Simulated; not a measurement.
## B8N7: reading a single point

```yaml
crystal:
  lattice:
    - [0.00000, 3.64252, 3.64252]
    - [3.64252, 0.00000, 3.64252]
    - [3.64252, 3.64252, 0.00000]
  atoms:
    - { symbol: B, position: [0.00000, 0.00000, 0.00000] }
    - { symbol: B, position: [0.00000, 0.00000, 0.50000] }
    - { symbol: B, position: [0.00000, 0.50000, 0.00000] }
    - { symbol: B, position: [0.00000, 0.50000, 0.50000] }
    - { symbol: B, position: [0.50000, 0.00000, 0.00000] }
    - { symbol: B, position: [0.50000, 0.00000, 0.50000] }
    - { symbol: B, position: [0.50000, 0.50000, 0.00000] }
    - { symbol: B, position: [0.50000, 0.50000, 0.50000] }
    - { symbol: N, position: [0.12500, 0.12500, 0.12500] }
    - { symbol: N, position: [0.12500, 0.12500, 0.62500] }
    - { symbol: N, position: [0.12500, 0.62500, 0.12500] }
    - { symbol: N, position: [0.12500, 0.62500, 0.62500] }
    - { symbol: N, position: [0.62500, 0.12500, 0.12500] }
    - { symbol: N, position: [0.62500, 0.12500, 0.62500] }
    - { symbol: N, position: [0.62500, 0.62500, 0.12500] }
```

Level: r2SCAN, collinear spin; 500 eV; 6×6×6 Γ-centred mesh; fermi-dirac occupations (width 0.1 eV); the program, fixed geometry.

The state carries no moments; the state need not be the lowest.

Task: How is the charge shared?

Result: Bader charges in e: B +1.73 to +2.25, N -2.28 to -2.25. In the mean B gives up most and N takes most.

Task: Which atom feels the largest force, and which way?

Result: The largest is on B6 (and as large on other atoms): 1.61 eV/Å, components (0.93, -0.93, 0.93). It makes 71° with the line to a nearest neighbour, N10 at 1.58 Å.

Task: Is the cell too large or too small?

Result: The pressure is -14.1 GPa (compression positive), so with the atoms held at these fractions the cell would first shrink; the forces are large, so a full relaxation may end otherwise.

Task: What happens at the Fermi level?

Result: It is a metal, with about 1.9 states/eV a cell as the mean within 0.25 eV of the Fermi level, mostly B p (58 %) and B s (29 %).

Task: Is it stable against the elements?

Result: -0.89 eV an atom against the elements' usual phases (free molecules for gases, crystals otherwise, with no correction for O₂ or N₂), so it is bound against them; other compounds may still compete. Relaxing would lower it.

Origin: a cell with a point defect, so it need not be a known compound. Caveats: atoms or cell far from equilibrium.

Time and hardware: the run behind this (15 atoms in its input) took 2 min of wall time on 2 threads (processor not recorded). The program was a development build.
